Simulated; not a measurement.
Computed with an electronic-structure code (plane waves, PAW, 500 eV cutoff): r²SCAN, scalar-relativistic, collinear spin, 12×12×12 k-mesh, Gaussian smearing of 0.05 eV. The datasets are the program's generated set soft_2.

The calculation on FeX, where X is one element, gave:

```
Space group                                           : Fm-3m (No. 225)
Conventional cell                                     : a = 5.454 Å, b = 5.454 Å, c = 5.454 Å, α = 90.00°, β = 90.00°, γ = 90.00°
Volume                                                : 20.28 Å³/atom
Band gap                                              : zero (metallic)
Density of states at the Fermi level                  : 0.85 states/(eV·atom)
Magnetic state                                        : ferromagnetic (the only order tried)
Site spin moments                                     : Fe 3.01; X -0.07 μB
Spin moment of the cell                               : 2.95 μB
Bader charges                                         : Fe 0.42; X -0.42 e
Formation energy from the elements (0 K, uncorrected) : 0.45 eV/atom (unstable against the elements)
```

The electronic state has lower symmetry than the lattice and leaves a non-hydrostatic stress of up to 0.4 GPa in this cell.

Sites: Fe on 4b, X on 4a.

**Question.** Which element is X?
A. Sn
B. Te
C. Sb
D. I

**Answer.** C. X is Sb, so the compound is FeSb.

The start was a prototype's sites filled with these elements, not a measured cell.

Spin–orbit coupling, which matters for such heavy elements, is left out. The run wasn't fully tested for a lower electronic state. The order of the orbitals lowers the symmetry, along an axis that is one of several equivalent ones. Site moments are of spin, integrated over atomic spheres. No antiparallel order was tried.

Timing: the r2SCAN single point behind this (2 atoms in its input) took 63 s of wall time on 2 threads of Arm Neoverse V2, with a peak memory of 1.2 GiB. Command: `dft run input.yaml --threads 2 --pin off --max-ram 2662MiB --backend cpu --events-out ev --progress --plain --runs-dir out`. The host was shared with other jobs. The program was a development build.
